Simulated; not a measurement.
**Zr₂Si: from a trial structure to a relaxed crystal**

Theory: DFT PBE, scalar-relativistic, plane waves, PAW. Cutoff 420 eV, Γ-centred k mesh, Gaussian smearing, no spin polarisation in the final step.

Zr₂Si was placed on the anatase structure type (I4_1/amd, No. 141), with Si in place of Ti, Zr in place of O, at a guessed volume.

```yaml
crystal:
  lattice:
    - [-2.27909, 2.27909, 5.72874]
    - [2.27909, -2.27909, 5.72874]
    - [2.27909, 2.27909, -5.72874]
  atoms:
    - { symbol: Zr, position: [0.20660, 0.20660, 0.00000] }
    - { symbol: Zr, position: [0.95660, 0.45660, 0.50000] }
    - { symbol: Zr, position: [0.54340, 0.04340, 0.50000] }
    - { symbol: Zr, position: [0.79340, 0.79340, 0.00000] }
    - { symbol: Si, position: [0.00000, 0.00000, 0.00000] }
    - { symbol: Si, position: [0.75000, 0.25000, 0.50000] }
```

Steps on the 6×6×6 mesh (6 atoms). 8 of 8 steps are shown, and the free energy counts from the last. Trial steps that were taken back and renewals of the plane-wave basis can be among the rows.

```
step  ΔF (meV/atom) V (Å³/atom) P (GPa) largest force component (eV/Å)
   1         1163.3        19.84    43.22                           3.017
   2          533.4        22.40    18.58                           1.474
   3          208.1        23.84     4.87                           0.941
   4           67.0        23.69     0.30                           0.542
   5            9.7        22.84     0.14                           0.066
   6            5.0        22.73    -0.22                           0.233
   7            2.8        22.55     0.15                           0.027
   8            0.0        22.55     0.26                           0.027
```

A final relaxation ran on a 10×10×10 mesh. The relaxed crystal, I4_1/amd (No. 141):

```
Zr Si
1.0
    -2.60376    2.60376    4.98666
     2.60376   -2.60376    4.98666
     2.60376    2.60376   -4.98666
Zr Si
4 2
Direct
  0.26015 0.26015 0.00000
  0.01015 0.51015 0.50000
  0.48985 0.98985 0.50000
  0.73985 0.73985 0.00000
  0.00000 0.00000 0.00000
  0.75000 0.25000 0.50000
```

| Quantity | Value |
| --- | --- |
| Volume per atom | 22.54 Å³ |
| Density | 5.17 g/cm³ |
| Energy over the elements | -0.20 eV/atom |
| Gap on the 10×10×10 mesh | 0 eV (a metal) |

Energies over the elements count from the elements' standard structures at the same level, with no empirical corrections.

The final run used a 10×10×10 mesh on its 6-atom cell and 0.10 eV smearing. For metals, differences of a few meV/atom aren't resolved.

Symmetry constrained the relaxation, so the result can be a saddle point.

Cost: 3 runs of about 3.7 core-minutes in all, on Arm Neoverse V1 (shared hosts).